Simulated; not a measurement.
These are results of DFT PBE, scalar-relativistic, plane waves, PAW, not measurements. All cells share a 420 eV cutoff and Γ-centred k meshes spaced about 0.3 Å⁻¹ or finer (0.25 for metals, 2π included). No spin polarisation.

A search over trial structures of Mg3S2 gave this relaxed cell.

```
CELL_PARAMETERS angstrom
3.69511 0.00000 0.00000
-1.84756 3.20006 0.00000
0.00000 0.00000 17.73580
ATOMIC_POSITIONS crystal
Mg 0.33333 0.66667 0.83009
Mg 0.66667 0.33333 0.33009
Mg 0.66667 0.33333 0.16991
Mg 0.33333 0.66667 0.66991
Mg 0.00000 0.00000 0.00000
Mg 0.00000 0.00000 0.50000
S 0.66667 0.33333 0.91441
S 0.33333 0.66667 0.41441
S 0.66667 0.33333 0.58559
S 0.33333 0.66667 0.08559
```

Wave vectors count in units of this cell's reciprocal vectors.

Q: Is this structure dynamically stable, and if not, what does it turn into?

A: No. The phonons on a 2×2×1 q mesh of the computed 10-atom cell go imaginary, to 31i cm⁻¹ at q = (0.00, 0.00, 0.00). With atoms moved at random and symmetry off, it falls by 18 meV/atom into P6_3mc (No. 186). Conventional cell: a = 3.649 Å, c = 17.312 Å. Mg on its first site is surrounded by 3 S at 2.60 Å; Mg on its second site has 3 S at 2.61 Å; Mg on its third site has 6 S at 2.59–2.61 Å; S on its first site is surrounded by 6 Mg at 2.60–2.61 Å; 1 more site not described.

```cif
data_structure
_symmetry_space_group_name_H-M 'P6_3mc'
_symmetry_Int_Tables_number 186
_cell_length_a 3.6494
_cell_length_b 3.6494
_cell_length_c 17.3117
_cell_angle_alpha 90.000
_cell_angle_beta 90.000
_cell_angle_gamma 120.000
_cell_volume 199.67
loop_
_atom_site_label
_atom_site_type_symbol
_atom_site_symmetry_multiplicity
_atom_site_Wyckoff_symbol
_atom_site_fract_x
_atom_site_fract_y
_atom_site_fract_z
_atom_site_occupancy
Mg1 Mg 2 b 0.33333 0.66667 0.17657 1
Mg2 Mg 2 a 0.00000 0.00000 0.82345 1
Mg3 Mg 2 b 0.66667 0.33333 0.99943 1
S1 S 2 a 0.00000 0.00000 0.08832 1
S2 S 2 b 0.66667 0.33333 0.41221 1
```

Wall time of the runs, where recorded: PBE cell relaxation (2 runs, 10 atoms), 36 s to 3.7 min each on one thread; PBE phonon run, 5.1 min on 3 threads. They ran on AMD EPYC 9R45 (Zen 5). Launch command of the longest: `dft run input.yaml --threads 3 --pin off --max-ram 7680MiB --backend cpu --events-out ev --progress --plain --runs-dir out`. This isn't a like-for-like benchmark. The hosts were shared, so the times are rough. The program was a development build.
